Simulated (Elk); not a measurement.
A metal with nuclear charge 12.29 (Mg–Al)

Fractional nuclear charges stand for the mean of neighbouring elements (the virtual-crystal approximation); no such atom exists.

Elk 11.2.3 (with local patches), all-electron APW+lo, PBE, scalar-relativistic bands, R·Kmax = 7.5, lmax = 8, energies extrapolated to zero smearing, Fermi–Dirac smearing of 0.082 eV, spheres of 2.60 bohr, meshes bcc 16×16×16, fcc 15×15×15, hcp 14×14×8; all structures at 21.06 Å³/atom, hcp at c/a = 1.62. For eight real non-magnetic metals such differences agreed with a second LAPW code within 2 meV/atom on the same meshes, but the meshes themselves leave up to 10 meV/atom. N(EF) comes from the interpolated density of states. The volume was set, not relaxed.

(1) Which structure is lowest at this volume?

Results:

(1) fcc, 11 meV/atom below hcp:

| structure | E − E(bcc, no spin) (meV/atom) | N(EF), interpolated DOS (states/eV/atom) |
| --- | --- | --- |
| bcc | 0.0 | 0.48 |
| fcc | -54.7 | 0.38 |
| hcp | -43.5 | 0.46 |

Cost: 3 timed runs behind this took 12 to 33 s of wall time each, on one thread of Arm Neoverse N1. Launch command: `OMP_NUM_THREADS=1 elk`. The hosts were shared, so the times are rough.
